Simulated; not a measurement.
The elements of this relaxed trial sheet are hidden behind letters. This is a two-dimensional sheet: the third axis spans vacuum and isn't periodic.

```
lattice vectors (Å)
   2.6642    0.0000    0.0000
   0.0000    4.1390    0.0000
   0.0000    0.0000   30.3314
fractional positions
X 0.0000 0.0000 0.2802
Z 0.0000 0.5000 0.2802
Z 0.5000 0.0000 0.3340
Z 0.5000 0.0000 0.2265
```

These are results of an electronic-structure code, DFT PBE, scalar-relativistic, plane waves, PAW, not measurements. Plane waves to 420 eV, an 18×12×1 mesh through Γ for the 4-atom cell and 0.10 eV Gaussian smearing; no spin polarisation.

```
Layer group                                : pmmm (No. 37)
In-plane cell                              : a = 2.664 Å, b = 4.139 Å, γ = 90.0°
Area per atom                              : 2.76 Å²
Thickness between the outermost nuclei     : 3.26 Å
Formation energy                           : −2.55 eV/atom
Gap on the 18×12×1 mesh of the 4-atom cell : 0 eV (a metal)
```

Energies are uncorrected and count from the elements' standard states at the same level.

Question: X is a d-block element of period 6 and Z is a p-block element of period 2. Which elements are they?

Answer: X = Ta, Z = F, so the formula is TaF3. Ta at height 1.63 Å has 6 F at 2.07–2.11 Å; F at height 1.63 Å has 2 Ta at 2.07 Å; F at height 3.26 Å has 2 Ta at 2.11 Å. Other elements may fit the hints; this set was computed.

Spin–orbit coupling, which can matter for Ta, is left out. Symmetry constrained the relaxation, so the result can be a saddle point.

Wall time of the runs with 4 atoms in the input, where recorded: PBE single point (3 runs), 5 to 23 s each; PBE cell relaxation (2 runs), 48 s to 2.9 min each. They ran on one thread of Arm Neoverse V2. Launch command: `dft run input.yaml --threads 1 --pin off --max-ram 2048MiB --backend cpu --events-out ev --progress --plain --runs-dir out`. The times give a sense of scale, and aren't a controlled comparison. The hosts were shared, and the program was a development build.
